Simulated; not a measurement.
The cell below belongs to a search over invented structures; it isn't taken from experiment.

Input and command of a plane-wave DFT calculation:

```yaml
crystal:
  lattice:
    - [2.8720488453, 0.0, 0.0]
    - [0.0, 2.8720488453, 0.0]
    - [0.0, 0.0, 3.5389950145]
  atoms:
    - { symbol: Zn, position: [0.0, 0.0, 0.5] }
    - { symbol: Pt, position: [0.5, 0.5, 0.0] }
basis:
  ecutwfc: 420
kpoints:
  mp_grid: { grid: [16, 16, 12] }
  band_path:
    path:
      - [[0.0, 0.0, 0.0], [0.0, 0.5, 0.0], [0.5, 0.5, 0.0], [0.0, 0.0, 0.0], [0.0, 0.0, 0.5], [0.0, 0.5, 0.5], [0.5, 0.5, 0.5], [0.0, 0.0, 0.5]]
      - [[0.0, 0.5, 0.0], [0.0, 0.5, 0.5]]
      - [[0.5, 0.5, 0.0], [0.5, 0.5, 0.5]]
    npoints: 10
hamiltonian:
  xc: pbe
scf:
  occupations: { method: gaussian, width: 0.1 }
output:
  forces: true
  stress: true
  eigenvalues: true
  populations: true
  dos: { projected: true, de: 0.02 }
  bader: false
magnetization:
  noncollinear: true
  spin_orbit: true
```

```bash
dft run input.yaml --threads 1 --pin off --max-ram 2560MiB --backend cpu --events-out ev --progress --plain --runs-dir out
```

Processor: Intel(R) Xeon(R) Processor @ 2.70GHz, 1 thread, on a host shared with other jobs.

Problem. How long does it run, and how much memory does it take?

Solution. About 76 s, peak memory 0.82 GiB. It solves 38 bands at 315 k points (after reduction by symmetry) with about 575 plane waves, in 8 SCF iterations.
